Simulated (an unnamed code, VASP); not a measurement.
**Cross-check of WS2 (WS2, cleavage plane) between VASP and the unnamed code**

One calculation is typed for both programs; each brings its own data sets. How far apart do they land? The cell is taken from a series of runs on this material, whose earlier steps may have relaxed, scaled, displaced or heated it; both programs get it as it stands.

Program: the unnamed code. Level of theory: plane waves, with VASP 6.6.1 beside it; PBE, spin-orbit coupling. Results are calculated unless marked as measured.

## Step 1: The structure

The cell holds 12 atoms: 8 S and 4 W. Its edges and angles: a = 3.153 Å, b = 3.153 Å, c = 37.627 Å, α = 90.0°, β = 90.0°, γ = 120.0°. Vacuum lies along c.

## Step 2: VASP: single point, PBE, spin-orbit coupling

A single point takes one fixed geometry, so differences don't come from the geometry; what else differs is listed under the comparison.

Lines of VASP's logs that name or quote its potential files are left out.

The input, INCAR:

```
SYSTEM = WS2
PREC = Accurate
ENCUT = 520
EDIFF = 1E-06
NELM = 200
ISMEAR = -1
SIGMA = 0.01
LREAL = .FALSE.
ALGO = Normal
GGA = PE
LNONCOLLINEAR = .TRUE.
MAGMOM = 0 0 0 0 0 0 0 0 0 0 0 0 0 0 0 0 0 0 0 0 0 0 0 0 0 0 0 0 0 0 0 0 0 0 0 0
NBANDS = 96
GGA_COMPAT = .FALSE.
LASPH = .TRUE.
LSORBIT = .TRUE.
LMAXMIX = 4
LORBIT = 11
LWAVE = .FALSE.
LCHARG = .FALSE.
ISIF = 2
LDIPOL = .TRUE.
IDIPOL = 3
DIPOL = 0.5 0.5 0.5
LVHAR = .TRUE.
EFERMI = MIDGAP
NELMDL = -8
KPAR = 2
```

The input, POSCAR:

```
WS2
1.0
    3.1532000000      0.0000000000      0.0000000000
   -1.5766000000      2.7307513032      0.0000000000
    0.0000000000      0.0000000000     37.6268650000
S W
8 4
Direct
    0.0000000000      1.0000000000      0.2142950053
    0.0000000000      1.0000000000      0.2980883397
    0.6666666667      0.3333333333      0.3761519120
    0.6666666667      0.3333333333      0.4598805933
    0.0000000000      1.0000000000      0.5401194067
    0.0000000000      1.0000000000      0.6237524556
    0.6666666667      0.3333333333      0.7017805129
    0.6666666667      0.3333333333      0.7855751088
    0.6666666667      0.3333333333      0.2562094189
    0.0000000000      1.0000000000      0.4180205704
    0.6666666667      0.3333333333      0.5818763402
    0.0000000000      1.0000000000      0.7436601047
```

The input, KPOINTS:

```
Automatic mesh
0
Gamma
12 12 1
0 0 0
```

Potentials, in the order of the species: S and W (PBE family, release 64).

Run with:

```bash
$ mpirun -np 2 vasp_ncl
```

Numbers of over 12 decimals in the logs are rounded to 6 here.

The program printed:

```text
[banner, memory and clock lines left out]
running    2 mpi-ranks, on    1 nodes
 distrk:  each k-point on    1 cores,    2 groups
 distr:  one band on    1 cores,    1 groups

 POSCAR found type information on POSCAR S W
 POSCAR found :  2 types and      12 ions
 LDA part: xc-table for (Slater+PW92), standard interpolation
 POSCAR, INCAR and KPOINTS ok, starting setup
 FFT: planning ... GRIDC
 FFT: planning ... GRID_SOFT
 FFT: planning ... GRID
 WAVECAR not read
 entering main loop
       N       E                     dE             d eps       ncg     rms          rms(c)
DAV:   1     0.473115548533E+03    0.47312E+03   -0.29909E+04  6080   0.127E+03
DAV:   2    -0.448609919918E+02   -0.51798E+03   -0.49282E+03  7984   0.279E+02
DAV:   3    -0.985091816412E+02   -0.53648E+02   -0.52735E+02  7112   0.893E+01
DAV:   4    -0.100816544976E+03   -0.23074E+01   -0.22892E+01  8408   0.187E+01
DAV:   5    -0.100891813903E+03   -0.75269E-01   -0.75038E-01  8520   0.344E+00
DAV:   6    -0.100894546352E+03   -0.27324E-02   -0.27286E-02  8560   0.643E-01
DAV:   7    -0.100894658768E+03   -0.11242E-03   -0.11230E-03  8632   0.116E-01
DAV:   8    -0.100894663794E+03   -0.50260E-05   -0.50232E-05  7912   0.227E-02    0.568E+01
DAV:   9    -0.961561351607E+02    0.47385E+01   -0.20421E+01  8176   0.165E+01    0.262E+01
DAV:  10    -0.955962444728E+02    0.55989E+00   -0.66716E+00  7272   0.111E+01    0.126E+01
DAV:  11    -0.953451498468E+02    0.25109E+00   -0.85118E-01  7480   0.425E+00    0.243E+00
DAV:  12    -0.953267785084E+02    0.18371E-01   -0.18426E-01  7368   0.168E+00    0.109E+00
DAV:  13    -0.953236678140E+02    0.31107E-02   -0.23744E-02  7648   0.685E-01    0.574E-01
DAV:  14    -0.953219255291E+02    0.17423E-02   -0.99225E-03  7776   0.360E-01    0.411E-01
[...]
DAV:  23    -0.953218415575E+02   -0.93115E-05   -0.92997E-07  4904   0.208E-03    0.663E-03
DAV:  24    -0.953218509459E+02   -0.93885E-05   -0.18358E-07  4264   0.125E-03    0.401E-03
DAV:  25    -0.953218612837E+02   -0.10338E-04   -0.41032E-07  4624   0.139E-03    0.961E-04
DAV:  26    -0.953218643382E+02   -0.30545E-05   -0.40867E-07  4688   0.116E-03    0.117E-03
DAV:  27    -0.953218678283E+02   -0.34901E-05   -0.39940E-08  3864   0.567E-04    0.119E-03
DAV:  28    -0.953218754663E+02   -0.76381E-05   -0.23189E-07  4320   0.756E-04    0.111E-03
DAV:  29    -0.953218776483E+02   -0.21820E-05   -0.47863E-08  3952   0.445E-04    0.946E-04
DAV:  30    -0.953218782826E+02   -0.63423E-06   -0.20939E-08  3504   0.302E-04
   1 F= -.95321878E+02 E0= -.95321878E+02  d E =0.000000E+00  mag=    -0.0000    -0.0000    -0.0000
```

From OUTCAR (step 2):

```text
ion  position               nearest neighbor table
   1  0.000  0.000  0.214-   9 2.41   9 2.41   9 2.41
   2  0.000  0.000  0.298-   9 2.41   9 2.41   9 2.41
   3  0.667  0.333  0.376-  10 2.41  10 2.41  10 2.41
   4  0.667  0.333  0.460-  10 2.41  10 2.41  10 2.41
   5  0.000  0.000  0.540-  11 2.40  11 2.40  11 2.40
   6  0.000  0.000  0.624-  11 2.41  11 2.41  11 2.41
   7  0.667  0.333  0.702-  12 2.41  12 2.41  12 2.41
   8  0.667  0.333  0.786-  12 2.41  12 2.41  12 2.41
   9  0.667  0.333  0.256-   2 2.41   2 2.41   2 2.41   1 2.41   1 2.41   1 2.41
  10  0.000  0.000  0.418-   4 2.41   4 2.41   4 2.41   3 2.41   3 2.41   3 2.41
  11  0.667  0.333  0.582-   5 2.40   5 2.40   5 2.40   6 2.41   6 2.41   6 2.41
  12  0.000  0.000  0.744-   7 2.41   7 2.41   7 2.41   8 2.41   8 2.41   8 2.41

  LATTYP: Found a hexagonal cell.
 ALAT       =     3.1532000000
 C/A-ratio  =    11.9329141824

 Subroutine GETGRP returns: Found  6 space group operations
 (whereof  6 operations were pure point group operations)

The static configuration has the point symmetry C_3v.

 Found     31 irreducible k-points:

   k-points           NKPTS =     31   k-points in BZ     NKDIM =     31   number of bands    NBANDS=     96

   dimension x,y,z NGX =    24 NGY =   24 NGZ =  280
   dimension x,y,z NGXF=    48 NGYF=   48 NGZF=  560

   ENCUT  =  520.0 eV  38.22 Ry    6.18 a.u.   5.86  5.86 69.96*2*pi/ulx,y,z

   NELECT =      72.0000    total number of electrons

 k-points in reciprocal lattice and weights: Automatic mesh
   0.00000000  0.00000000  0.00000000       0.007
   0.08333333  0.00000000  0.00000000       0.021
  -0.08333333 -0.00000000  0.00000000       0.021
   0.16666667  0.00000000  0.00000000       0.021
  -0.16666667 -0.00000000  0.00000000       0.021
   0.25000000 -0.00000000  0.00000000       0.021
  -0.25000000  0.00000000  0.00000000       0.021
   0.33333333  0.00000000  0.00000000       0.021
  -0.33333333  0.00000000  0.00000000       0.021
[...]
-0.33333333 -0.25000000  0.00000000       0.042
   0.33333333  0.33333333  0.00000000       0.014

 dipolmoment           0.000000      0.000000     -0.000143 electrons x Angstroem

 average (electrostatic) potential at core
       1 -89.6286       2 -89.6480       3 -89.6534       4 -89.6494       5 -89.6544
       6 -89.6563       7 -89.6511       8 -89.6316       9 -43.8086      10 -43.8093
      11 -43.8096      12 -43.8116

 E-fermi :   2.9249

 k-point     1 :       0.0000    0.0000    0.0000
  band No.  band energies     occupation
    ...
     68       1.8319      1.00000
     69       2.2130      1.00000
     70       2.2130      1.00000
     71       2.3972      1.00000
     72       2.3972      1.00000
     73       4.6602      0.00000
     74       4.6602      0.00000
     75       4.6817      0.00000
     76       4.6817      0.00000
     77       4.6872      0.00000
    ...

 k-point     2 :       0.0833    0.0000    0.0000
  band No.  band energies     occupation
    ...
     68       1.7613      1.00000
     69       2.0540      1.00000
     70       2.0542      1.00000
     71       2.1860      1.00000
     72       2.1864      1.00000
     73       4.5223      0.00000
     74       4.5256      0.00000
     75       4.5364      0.00000
     76       4.5375      0.00000
     77       4.5507      0.00000
    ...

 k-point     3 :      -0.0833   -0.0000    0.0000
  band No.  band energies     occupation
    ...
     68       1.7613      1.00000
     69       2.0540      1.00000
     70       2.0542      1.00000
     71       2.1860      1.00000
     72       2.1864      1.00000
     73       4.5223      0.00000
     74       4.5256      0.00000
     75       4.5364      0.00000
     76       4.5375      0.00000
     77       4.5507      0.00000
    ...

  Total        4.2981083      4.2981083      3.4897791     -0.0000000      0.0000000      0.0000000
  in kB       21.2547614     21.2547614     17.2574579     -0.0000000      0.0000000      0.0000000
  external PRESSURE =      19.9223269 kB  Pullay stress =       0.0000000 kB

  energy-cutoff  :      520.00
  volume of cell :      323.99
      direct lattice vectors                 reciprocal lattice vectors
     3.153200000  0.000000000  0.000000000     0.317138145  0.183099794  0.000000000
    -1.576600000  2.730751303  0.000000000     0.000000000  0.366199587  0.000000000
     0.000000000  0.000000000 37.626865000     0.000000000  0.000000000  0.026576756

 POSITION                                       TOTAL-FORCE (eV/Angst)
 -----------------------------------------------------------------------------------
      0.00000      0.00000      8.06325        -0.000000     -0.000000     -0.068795
      0.00000      0.00000     11.21613         0.000000     -0.000000     -0.073254
      1.57660      0.91025     14.15342        -0.000000     -0.000000      0.062403
      1.57660      0.91025     17.30387         0.000000      0.000000     -0.022365
      0.00000      0.00000     20.32300        -0.000000     -0.000000     -0.048518
      0.00000      0.00000     23.46985        -0.000000     -0.000000     -0.060606
      1.57660      0.91025     26.40580        -0.000000      0.000000      0.074359
      1.57660      0.91025     29.55873         0.000000     -0.000000      0.068290
      1.57660      0.91025      9.64036        -0.000000     -0.000000     -0.078632
      0.00000      0.00000     15.72880         0.000000     -0.000000      0.005734
      1.57660      0.91025     21.89418        -0.000000     -0.000000      0.062609
      0.00000      0.00000     27.98160         0.000000      0.000000      0.078774
 -----------------------------------------------------------------------------------
    total drift:                               -0.000000      0.000000     -0.000136

  FREE ENERGIE OF THE ION-ELECTRON SYSTEM (eV)
  ---------------------------------------------------
  free  energy   TOTEN  =       -95.3218782826 eV

  energy  without entropy=      -95.3218782826  energy(sigma->0) =      -95.32187828

 vacuum level on the upper side and lower side of the slab         7.499         7.502

 Spin-Orbit-Coupling matrix elements
 Ion:    1  E_soc:     -0.0030584
 Ion:    2  E_soc:     -0.0030778
 Ion:    3  E_soc:     -0.0030815
 Ion:    4  E_soc:     -0.0030771
 Ion:    5  E_soc:     -0.0030751
 Ion:    6  E_soc:     -0.0030803
 Ion:    7  E_soc:     -0.0030779
 Ion:    8  E_soc:     -0.0030584
 Ion:    9  E_soc:     -0.3190308
 Ion:   10  E_soc:     -0.3194085
 Ion:   11  E_soc:     -0.3194244
 Ion:   12  E_soc:     -0.3190316

 total charge
# of ion       s       p       d       tot
------------------------------------------
    1        1.359   2.362   0.000   3.722
    2        1.361   2.362   0.000   3.723
    3        1.361   2.362   0.000   3.723
    4        1.361   2.362   0.000   3.723
    5        1.361   2.364   0.000   3.725
    6        1.361   2.362   0.000   3.723
    7        1.361   2.362   0.000   3.723
    8        1.359   2.362   0.000   3.722
    9        0.567   0.725   4.250   5.542
   10        0.568   0.725   4.253   5.546
   11        0.569   0.726   4.256   5.551
   12        0.567   0.725   4.250   5.542
--------------------------------------------------
tot         13.156  21.800  17.010  51.966

 magnetization (x)
# of ion       s       p       d       tot
------------------------------------------
    1        0.000   0.000   0.000   0.000
    2        0.000   0.000   0.000   0.000
    3        0.000   0.000   0.000   0.000
    4        0.000   0.000   0.000   0.000
    5        0.000   0.000   0.000   0.000
    6        0.000   0.000   0.000   0.000
    7       -0.000   0.000   0.000  -0.000
    8       -0.000   0.000   0.000  -0.000
    9        0.000   0.000   0.000   0.000
   10        0.000   0.000  -0.000  -0.000
   11        0.000   0.000   0.000   0.000
   12        0.000   0.000  -0.000  -0.000
--------------------------------------------------
tot         -0.000   0.000  -0.000   0.000

 magnetization (y)
# of ion       s       p       d       tot
------------------------------------------
    1        0.000   0.000   0.000   0.000
    2       -0.000   0.000   0.000   0.000
    3        0.000   0.000   0.000   0.000
    4        0.000   0.000   0.000   0.000
    5        0.000  -0.000   0.000  -0.000
    6        0.000   0.000   0.000   0.000
    7        0.000   0.000   0.000   0.000
    8       -0.000  -0.000   0.000  -0.000
    9       -0.000  -0.000   0.000   0.000
   10       -0.000   0.000   0.000  -0.000
   11        0.000   0.000   0.000   0.000
   12        0.000  -0.000   0.000  -0.000
--------------------------------------------------
tot         -0.000   0.000   0.000   0.000

 magnetization (z)
# of ion       s       p       d       tot
------------------------------------------
    1        0.000  -0.000   0.000  -0.000
    2        0.000  -0.000   0.000  -0.000
    3        0.000   0.000   0.000   0.000
    4        0.000  -0.000   0.000  -0.000
    5        0.000   0.000   0.000   0.000
    6        0.000   0.000   0.000   0.000
    7        0.000   0.000   0.000   0.000
    8        0.000   0.000   0.000   0.000
    9        0.000   0.000  -0.000   0.000
   10        0.000   0.000   0.000   0.000
   11        0.000   0.000  -0.000  -0.000
   12        0.000   0.000  -0.000   0.000
--------------------------------------------------
tot          0.000   0.000  -0.000   0.000

[... 3 further parts left out ...]
```

This run has no spin polarisation, so a moment on W, if there is one, isn't seen.

(Continued in part 2 of 2.)

[Lines on the potential files, build, host, timing and source positions are cut from VASP's logs without a mark.]

[Logs are printed without paths, hosts, clocks, repeated set-up lines and the standing remarks that a program may print on its own settings, such as how far it seeks lower states.]

[Hosts, paths, dates, database ids (printed as entryN), source tags and the programs' standing remarks are cut or masked in the printed files.]

[VASP runs that did not converge can be left out without a line of their own.]
